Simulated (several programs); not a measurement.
## Many methods on one cell: HfTe2 (CdI2 type)

HfTe2 in the CdI2-type structure, relaxed with r2SCAN+rVV10 in the unnamed code, was computed with several methods. It is trigonal, P-3m1 (No. 164); a = 3.974 Å, c = 6.760 Å in the conventional setting, 30.82 Å³ an atom. Hf has 6 Te at 2.88 Å; Te has 3 Hf at 2.88 Å. The values are computed, spin-unpolarised, and not measurements.

```
CELL_PARAMETERS angstrom
3.97431 0.00000 0.00000
-1.98715 3.44185 0.00000
0.00000 0.00000 6.76008
ATOMIC_POSITIONS crystal
Hf 0.00000 0.00000 0.00000
Te 0.33333 0.66667 0.25810
Te 0.66667 0.33333 0.74190
```

Gaps and times are for a single point on this cell; volume and bulk modulus come from each method's own relaxation or energy curve at fixed shape, which is too stiff where a cell has free coordinates or axes. Times are rough, from shared hosts (Arm Neoverse V1; Arm Neoverse V2), and each method has its own mesh and cell size. A double dagger marks a value from a curve with shape and coordinates held. The energy curve of PM7 (MOPAC) is jagged, so its SCF state, and with it the gap, is in doubt. PM6 (MOPAC), PM7 (MOPAC), GFN1-xTB (tblite) treat a cluster of cells at its zone centre, which samples few k points: where these miss a band edge, the gap comes out too large for that reason alone. Gaps from k meshes are read at a limited set of points (mesh, symmetry points, PBE's band edges), so each method's own least gap may be somewhat smaller. xTB and the PM methods were fitted mostly to molecules, and can miss a solid's gap by electronvolts. Minimal bases can be far off for gaps. Times of the plane-wave ladder aren't listed, since it ran on unlike processors and cards. Curves at held shape can't give the bulk modulus of a layered or molecular crystal, so none is listed. d marks a direct gap, i an indirect one (no mark: not told apart), a dash a value that wasn't computed or didn't pass its checks.

```json
{"method": "PBE-D3(BJ)", "kind": "semilocal", "gap (eV)": "–", "own volume (Å³/atom)": "28.82", "bulk modulus (GPa)": "–", "atoms computed": "3", "processor time": "–"}
{"method": "r2SCAN+rVV10", "kind": "semilocal", "gap (eV)": "–", "own volume (Å³/atom)": "30.82", "bulk modulus (GPa)": "–", "atoms computed": "3", "processor time": "–"}
{"method": "PBE-D4", "kind": "semilocal", "gap (eV)": "–", "own volume (Å³/atom)": "29.06", "bulk modulus (GPa)": "–", "atoms computed": "3", "processor time": "–"}
{"method": "light PBE (260 eV and a coarse mesh)", "kind": "light plane-wave", "gap (eV)": "overlap 0.47", "own volume (Å³/atom)": "–", "bulk modulus (GPa)": "–", "atoms computed": "3", "processor time": "1.6 s"}
{"method": "GFN1-xTB (tblite)", "kind": "tight binding", "gap (eV)": "0.22", "own volume (Å³/atom)": "30.80‡", "bulk modulus (GPa)": "–", "atoms computed": "cluster", "processor time": "–"}
{"method": "PM7 (MOPAC)", "kind": "semi-empirical", "gap (eV)": "1.77", "own volume (Å³/atom)": "–", "bulk modulus (GPa)": "–", "atoms computed": "cluster", "processor time": "–"}
{"method": "PBE/SZV (CP2K)", "kind": "small basis", "gap (eV)": "overlap 0.34", "own volume (Å³/atom)": "31.86‡", "bulk modulus (GPa)": "–", "atoms computed": "3", "processor time": "–"}
{"method": "PBE", "kind": "semilocal", "gap (eV)": "overlap 0.47", "own volume (Å³/atom)": "–", "bulk modulus (GPa)": "–", "atoms computed": "3", "processor time": "–"}
{"method": "LDA", "kind": "semilocal", "gap (eV)": "overlap 0.53", "own volume (Å³/atom)": "–", "bulk modulus (GPa)": "–", "atoms computed": "3", "processor time": "–"}
{"method": "PBE/DZVP (CP2K)", "kind": "small basis", "gap (eV)": "overlap 0.29", "own volume (Å³/atom)": "31.51‡", "bulk modulus (GPa)": "–", "atoms computed": "3", "processor time": "–"}
{"method": "PM6 (MOPAC)", "kind": "semi-empirical", "gap (eV)": "2.51", "own volume (Å³/atom)": "–", "bulk modulus (GPa)": "–", "atoms computed": "cluster", "processor time": "–"}
{"method": "r2SCAN", "kind": "semilocal", "gap (eV)": "overlap 0.23", "own volume (Å³/atom)": "–", "bulk modulus (GPa)": "–", "atoms computed": "3", "processor time": "–"}
{"method": "PBE/single zeta (GPAW)", "kind": "small basis", "gap (eV)": "overlap 0.36", "own volume (Å³/atom)": "–", "bulk modulus (GPa)": "–", "atoms computed": "3", "processor time": "–"}
{"method": "PBE+SOC", "kind": "semilocal", "gap (eV)": "overlap 0.82", "own volume (Å³/atom)": "–", "bulk modulus (GPa)": "–", "atoms computed": "3", "processor time": "–"}
{"method": "PBE0", "kind": "hybrid", "gap (eV)": "0.54 i", "own volume (Å³/atom)": "–", "bulk modulus (GPa)": "–", "atoms computed": "3", "processor time": "–"}
```

Runs without a result: GFN2-xTB (tblite) (single point).

With PBE and r2SCAN the bands overlap or touch, or nearly. Semilocal functionals can close a real gap, so this doesn't show a metal; small gaps of other methods may in turn close between the points read or with spin-orbit coupling, and the solid may be a semimetal.

Only the rows marked +SOC include spin-orbit coupling.
